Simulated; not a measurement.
# Which functional gives which lattice for LaMg?

Starting cell:

```
La Mg
1.0
     3.96500    0.00000    0.00000
     0.00000    3.96500    0.00000
     0.00000    0.00000    3.96500
La Mg
1 1
Direct
  0.00000 0.00000 0.00000
  0.50000 0.50000 0.50000
```

Plane waves and PAW, scalar-relativistic (no spin–orbit coupling), 8×8×8 k-mesh. No spin polarisation. In the setting of the table the starting cell (space group Pm-3m) has 3.965 × 3.965 × 3.965 Å. Each functional was followed to zero pressure by scaling the cell, shape and atoms held, then fitted over four more volumes within ±4 % of it.

Problem. What cell, stiffness and gap does each give?

Solution. 
| functional | V0 (Å³/atom) | cell | B0 (GPa) | B′ from the pressures | gap on the mesh | cutoff (eV) |
| --- | --- | --- | --- | --- | --- | --- |
| rPW86-PBE + rVV10 | 31.03 | 3.960 × 3.960 × 3.960 Å | 36 | 3.6 | zero (metallic on this mesh) | 420 |
| PBEsol | 29.85 | 3.910 × 3.910 × 3.910 Å | 36 | 3.6 | zero (metallic on this mesh) | 420 |
| r2SCAN + D3(BJ)-ATM | 30.87 | 3.954 × 3.954 × 3.954 Å | 34 | 3.8 | zero (metallic on this mesh) | 500 |
| BLYP | 32.53 | 4.024 × 4.024 × 4.024 Å | 31 | 3.9 | zero (metallic on this mesh) | 420 |
| revPBE + D3(BJ) | 29.25 | 3.885 × 3.885 × 3.885 Å | 36 | 3.4 | zero (metallic on this mesh) | 420 |

The volumes span 11.2 %, from revPBE + D3(BJ) to BLYP. The stiffness doesn't follow the volume steadily: stiffest rPW86-PBE + rVV10 (36 GPa at 31.03 Å³/atom) and PBEsol (36 GPa at 29.85 Å³/atom) and revPBE + D3(BJ) (36 GPa at 29.25 Å³/atom), softest BLYP (31 GPa at 32.53 Å³/atom), yet rPW86-PBE + rVV10 is stiffer than r2SCAN + D3(BJ)-ATM in a larger cell (36 against 34 GPa). Pairwise dispersion terms leave out the screening by a metal's electrons, and so tend to pull metals in too far.

Points behind the fit for rPW86-PBE + rVV10:

| V (Å³/atom) | E − Emin (meV/atom) | P (GPa) |
| --- | --- | --- |
| 29.801 | 5.82 | 1.59 |
| 30.422 | 1.38 | 0.76 |
| 31.043 | 0.00 | 0.00 |
| 31.663 | 1.41 | -0.69 |
| 32.284 | 5.38 | -1.32 |

Time and hardware: 30 of the runs behind this (inputs of 2 atoms) took 0.75 to 2.1 s of wall time each (median 0.83 s), on 4 threads of Arm Neoverse V1. Among them: PBEsol single point (6 runs), 0.75 to 0.8 s each; BLYP single point (6 runs), 0.83 to 0.87 s each. Launch command: `dft run input.yaml --threads 4 --pin off --max-ram 6144MiB --backend cpu --events-out ev --progress --plain --runs-dir out`. The times give a sense of scale, and aren't a controlled comparison. The hosts were shared, so the times are rough. The program was a development build.
